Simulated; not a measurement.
A crystal relaxed with r2SCAN has space group I-4m2 (No. 119) and a = 3.726 Å, c = 15.325 Å.

```json
{"atom": "N", "site": "2a", "x": "0.0000", "y": "0.0000", "z": "0.0000"}
{"atom": "Al", "site": "4f", "x": "0.0000", "y": "0.5000", "z": "0.0543"}
{"atom": "Xx", "site": "4e", "x": "0.5000", "y": "0.5000", "z": "0.1525"}
{"atom": "Al", "site": "2d", "x": "0.5000", "y": "0.0000", "z": "0.2500"}
```

With r2SCAN the gap is 0.67 eV and direct, at Γ. HSE06 gives a direct gap of 0.96 eV at Γ. PBE gives a direct gap of 0.26 eV at Γ. Meshes: r2SCAN 10×10×10, HSE06 6×6×6, PBE 10×10×10.

**Question.** Which element is Xx?
A. P
B. Sb
C. Bi
D. As

**Answer.** D. Xx is As: an ordered 6-atom cell of Al₃As₂N on the zincblende lattice (I-4m2). Around N lie 4 Al at 2.04 Å; around Al lie 2 N at 2.04 Å and 2 As at 2.39 Å; around As lie 4 Al at 2.39 Å; around Al lie 4 As at 2.39 Å.

No spin polarisation and no zero-point or thermal motion; the cell was built from a prototype and may be hypothetical.

The runs are scalar-relativistic, without spin-orbit coupling.

Timing: 6 timed runs behind this (inputs of 6 atoms) took 13 s to 4.8 min of wall time each (median 55 s), on 4 threads of Arm Neoverse V1. Among them: PBE band structure, 13 s; HSE06 single point, 4.6 min. The times give a sense of scale, and aren't a controlled comparison. The hosts were shared, and the program was a development build.
